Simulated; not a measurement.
Method: DFT PBE, scalar-relativistic, plane waves, PAW, and for the lanthanide a 4f-in-core norm-conserving potential. All cells share a 690 eV cutoff and Γ-centred k meshes spaced at most about 0.3 Å⁻¹ (about 0.25 or finer for metals, 2π included). No spin polarisation in the final relaxations.

All energies are static (0 K, no zero-point motion). All come from trial cells, and lower structures may exist.

Problem. These unrelaxed guesses for Ho₃Hf are each relaxed within their symmetry. Order them by the energy at which they end, lowest first.
A.

```cif
data_structure
_symmetry_space_group_name_H-M 'Pm-3m'
_symmetry_Int_Tables_number 221
_cell_length_a 4.5269
_cell_length_b 4.5269
_cell_length_c 4.5269
_cell_angle_alpha 90.000
_cell_angle_beta 90.000
_cell_angle_gamma 90.000
_cell_volume 92.77
loop_
_atom_site_label
_atom_site_type_symbol
_atom_site_symmetry_multiplicity
_atom_site_Wyckoff_symbol
_atom_site_fract_x
_atom_site_fract_y
_atom_site_fract_z
_atom_site_occupancy
Ho1 Ho 3 c 0.00000 0.50000 0.50000 1
Hf1 Hf 1 b 0.50000 0.50000 0.50000 1
```

B.

```cif
data_structure
_symmetry_space_group_name_H-M 'Pm-3n'
_symmetry_Int_Tables_number 223
_cell_length_a 5.7741
_cell_length_b 5.7741
_cell_length_c 5.7741
_cell_angle_alpha 90.000
_cell_angle_beta 90.000
_cell_angle_gamma 90.000
_cell_volume 192.51
loop_
_atom_site_label
_atom_site_type_symbol
_atom_site_symmetry_multiplicity
_atom_site_Wyckoff_symbol
_atom_site_fract_x
_atom_site_fract_y
_atom_site_fract_z
_atom_site_occupancy
Ho1 Ho 6 c 0.25000 0.00000 0.50000 1
Hf1 Hf 2 a 0.00000 0.00000 0.00000 1
```

C.

```cif
data_structure
_symmetry_space_group_name_H-M 'Pm-3m'
_symmetry_Int_Tables_number 221
_cell_length_a 4.5035
_cell_length_b 4.5035
_cell_length_c 4.5035
_cell_angle_alpha 90.000
_cell_angle_beta 90.000
_cell_angle_gamma 90.000
_cell_volume 91.34
loop_
_atom_site_label
_atom_site_type_symbol
_atom_site_symmetry_multiplicity
_atom_site_Wyckoff_symbol
_atom_site_fract_x
_atom_site_fract_y
_atom_site_fract_z
_atom_site_occupancy
Ho1 Ho 3 c 0.00000 0.50000 0.50000 1
Hf1 Hf 1 a 0.00000 0.00000 0.00000 1
```

D.

```cif
data_structure
_symmetry_space_group_name_H-M 'Fm-3m'
_symmetry_Int_Tables_number 225
_cell_length_a 7.1009
_cell_length_b 7.1009
_cell_length_c 7.1009
_cell_angle_alpha 90.000
_cell_angle_beta 90.000
_cell_angle_gamma 90.000
_cell_volume 358.05
loop_
_atom_site_label
_atom_site_type_symbol
_atom_site_symmetry_multiplicity
_atom_site_Wyckoff_symbol
_atom_site_fract_x
_atom_site_fract_y
_atom_site_fract_z
_atom_site_occupancy
Ho1 Ho 8 c 0.25000 0.75000 0.75000 1
Ho2 Ho 4 b 0.50000 0.00000 0.00000 1
Hf1 Hf 4 a 0.00000 0.00000 0.00000 1
```

Solution. C (ends in Pm-3m, Cu3Au (L1_2) type, 0 meV/atom), D (ends in Fm-3m, BiF3 (D0_3) type, 151 meV/atom), B (ends in Pm-3n, A15 type, 269 meV/atom), A (ends in Pm-3m, ReO3 type, 0.99 eV/atom). Even the lowest end lies +0.11 eV/atom against the elements.

These runs have no spin–orbit coupling, which can matter for Hf. A magnetic state wasn't ruled out in cells without spin, among them Fm-3m, Pm-3n. Cells relaxed within their symmetry can be saddle points. Some candidate types were left out of the draw beforehand, so a known form may be missing.

The lanthanide is trivalent by construction, without f bands, f moments or other valences. The reference runs of the other elements, and any phases without the lanthanide, used 420 eV, which shifts energies against them by under 10 meV/atom. The lanthanide's reference is the lowest of its hcp, dhcp and fcc cells.

Time and hardware: 4 of the runs behind this (PBE cell relaxation; inputs of 4 to 8 atoms) took 2.6 to 7.3 min of wall time each, on one thread of Intel Xeon at 2.5 GHz (Skylake/Cascade Lake). Launch command: `dft run input.yaml --threads 1 --pin off --max-ram 2560MiB --backend cpu --events-out ev --progress --plain --runs-dir out`. The hosts were shared, so the times are rough. The program was a development build.
